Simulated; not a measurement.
An input:

```yaml
crystal:
  lattice:
    - [2.5886192817, 0.0, 0.0]
    - [0.0, 2.5886192817, 0.0]
    - [0.0, 0.0, 2.5886192817]
  atoms:
    - { symbol: Pd, position: [0.0, 0.0, 0.0] }
hamiltonian:
  xc: r2scan
  pseudopotentials:
    kind: paw_fr
    paw:
      Pd: "pseudopotentials/Pd.paw"
basis:
  ecutwfc: 500
  fft_grid_basis: typed
kpoints:
  mp_grid: { grid: [12, 12, 12], shift: [0, 0, 0] }
magnetization:
  noncollinear: true
  spin_orbit: true
scf:
  occupations: { method: fermi_dirac, width: 0.1 }
```

Terminal output

```
Engine: dft, x86_64-unknown-linux-gnu
Pseudopotentials: kind: paw_fr
Pseudopotential: Pd, paw_fr, valence charge 18, recommended cutoff 500 eV (meta_gga) 
Functional definition: r2SCAN
  parameter k0 = 0.174
  parameter k1 = 0.065
  parameter a1 = 4.9479
  exchange = r2scan_x(k0 = k0, k1 = k1, a1 = a1)
  correlation = r2scan_c
non-collinear run that drives no moment, with spin-orbit: no starting moment large enough to seed its density (crystal.atoms[].spin), no starting occupations that ask for one, no magnetisation constraint and no magnetic field, so the semilocal B_xc is pinned to zero
Crystal: 1 atoms, lattice volume = 17.346 Å³
Basis set: ecut = 500 eV, 461 PW (Γ), exchange–correlation on 80×80×80 points (64 copies of the dense FFT grid, shifted against one another)
Bands: 26, of which v1, the nominal top of the filled ones, is band 18 counted from 1 (17 counted from 0)
Symmetry: 48 space group operations + 48 with time reversal
Magnetic group: BNS 221.93 (UNI 1595), of the structure as read, at distance tolerance 2.6e-5 Å
k-points: 84 of 1728
Projection manifold: j_resolved (fully-relativistic pseudo-atomic orbitals)
Non-local potential: Pd, projectors of the file, l = 0: 2, l = 1: 4, l = 2: 4, l = 3: 2
PAW form: soft (Blöchl's): semilocal exchange-correlation on the pseudo side does not see the compensation charge
PAW frozen core: Pd, regenerated for the run's functional (the file was generated under x = pbe(κ = 0.804, μ = 0.2195149727645171), c = pbe(β = 0.06672455060314922))
PAW one-centre angular grid: Pd, 590 points (default); XC on 224 Gauss nodes
Initial density: superposition of atomic densities (chi_scale 0.1, normalization cell)
Initial wavefunctions: pseudopotential atomic-orbital guess
Functional: x = r2scan, c = r2scan; τ floored in thin density (d = 2e-4 eV/Å³)
SCF iter   1: F=—  HF=-6978.618463 eV  |F-HF|=—  |Δ(HF+E_count)|=         —  Δρ=1.19e-1  dr2=2.61e0  dr2_τ=1.23e-2  dr2_m=0.00e0 (ungated)  ethr=3.10e-3  |M|=0.00e0 ∫|m|=0.00e0 μB  |m|>n=0.0e0 m-floor=0.0e0 τ_xc=0.0e0  β_m=0.30  ⟨swp⟩=6.5  Hψ=5226  notcnv=0  defer=34
SCF iter   2: F=—  HF=-6978.153565 eV  |F-HF|=—  |Δ(HF+E_count)|=   4.65e-1  Δρ=6.72e-2  dr2=8.35e-1  dr2_τ=8.88e-3  dr2_m=0.00e0 (ungated)  ethr=3.10e-3  |M|=0.00e0 ∫|m|=0.00e0 μB  |m|>n=0.0e0 m-floor=0.0e0 τ_xc=0.0e0  β_m=0.48  ⟨swp⟩=2.6  Hψ=1988  notcnv=0  defer=230
SCF iter   3: F=—  HF=-6977.997952 eV  |F-HF|=—  |Δ(HF+E_count)|=   1.56e-1  Δρ=1.50e-2  dr2=2.26e-2  dr2_τ=5.11e-4  dr2_m=0.00e0 (ungated)  ethr=3.10e-3  |M|=0.00e0 ∫|m|=0.00e0 μB  |m|>n=0.0e0 m-floor=0.0e0 τ_xc=0.0e0  β_m=0.69  ⟨swp⟩=2.0  Hψ=1633  notcnv=0  defer=228
SCF iter   4: F=—  HF=-6978.003677 eV  |F-HF|=—  |Δ(HF+E_count)|=   5.73e-3  Δρ=3.84e-3  dr2=2.33e-3  dr2_τ=3.74e-5  dr2_m=0.00e0 (ungated)  ethr=1.25e-4  |M|=0.00e0 ∫|m|=0.00e0 μB  |m|>n=0.0e0 m-floor=0.0e0 τ_xc=0.0e0  β_m=0.74  ⟨swp⟩=2.7  Hψ=2105  notcnv=0  defer=228
SCF iter   5: F=—  HF=-6978.003261 eV  |F-HF|=—  |Δ(HF+E_count)|=   4.17e-4  Δρ=4.12e-4  dr2=1.79e-5  dr2_τ=4.92e-7  dr2_m=0.00e0 (ungated)  ethr=1.30e-5  |M|=0.00e0 ∫|m|=0.00e0 μB  |m|>n=0.0e0 m-floor=0.0e0 τ_xc=0.0e0  β_m=0.87  ⟨swp⟩=2.2  Hψ=1396  notcnv=0  defer=228
SCF iter   6: F=—  HF=-6978.003266 eV  |F-HF|=—  |Δ(HF+E_count)|=   5.40e-6  Δρ=2.32e-5  dr2=6.29e-8  dr2_τ=6.22e-9  dr2_m=0.00e0 (ungated)  ethr=5.56e-10  |M|=0.00e0 ∫|m|=0.00e0 μB  |m|>n=0.0e0 m-floor=0.0e0 τ_xc=0.0e0  β_m=0.92  ⟨swp⟩=1.6  Hψ=3402  notcnv=0
SCF iter   7: F=-6978.003266 eV  HF=-6978.003266 eV  |F-HF|=6.68e-10  |Δ(HF+E_count)|=   3.90e-8  Δρ=2.95e-6  dr2=6.41e-10  dr2_τ=6.12e-11  dr2_m=0.00e0 (ungated)  ethr=3.50e-10  |M|=0.00e0 ∫|m|=0.00e0 μB  |m|>n=0.0e0 m-floor=0.0e0 τ_xc=0.0e0  ⟨swp⟩=1.0  Hψ=2834  notcnv=0
SCF 1 converged in 7 iterations: F = -6978.003266 eV  dr2 = 6.41e-10
SCF converged after 7 iterations
Magnetization: |M| = 0.0000 μB,  M = (+0.0000, +0.0000, +0.0000) μB
Absolute magnetization: 0.0000 μB (∫|m|)
  site 0: m = (+0.0000, +0.0000, +0.0000) μB, |m| = 0.0000 μB  (R = 1.07 Å)
Free energy (F): -6978.003266 eV
Harris-Foulkes:  -6978.003266 eV  (|F-HF|=6.68e-10)
Internal energy: -6977.963872 eV  (E = F + TS)
E sigma→0 (E₀):  -6977.983569 eV
Entropy (-TS):   -0.039394 eV (-39.394 meV/atom)
Fermi energy:    15.952099 eV
--- Per-component energies (eV) ---
  E_band       = -217.514417
  E_kinetic    = 516.319799
  E_local      = -2071.113790  (includes V_loc(G=0)·N_el)
  E_nonlocal   = 217.145132
  E_hartree    = 841.670279
  E_xc         = -159.782905
  E_vxc        = -231.700643  (∫ρ·V_xc dr)
  E_paw        = -3764.910385  (= ΣΔE_a)
  E_vpaw       = -348.584024  (= ΣTr[D̂ρ^β])
  E_aug_tail   = 0.000099  (compensation charges beyond the density's cutoff)
  E_vtau       = 17.079467  (kinetic-family band-sum trace: ∫τ·v_τ [+ j·A + Jᵃ·Aᵃ] dr)
  E_ewald      = -2556.839723
  E_core_change = -0.452378  (= ΣΔE_core)
  E_smearing   = -0.039394  (= −TS)
  E_closure    = 0.000000  (closes the sum)
  Σ components = -6978.003266   (vs F -6978.003266, Δ=0.00e0)
```

Command:

```sh
dft run input.yaml --threads 1 --pin off --max-ram 3584MiB --backend cpu --events-out ev --progress --plain --runs-dir out
```

On 1 thread of Intel(R) Xeon(R) Platinum 8259CL CPU @ 2.50GHz (Skylake/Cascade Lake) (shared host) this took about 19 s of wall time and 19 s of CPU time.
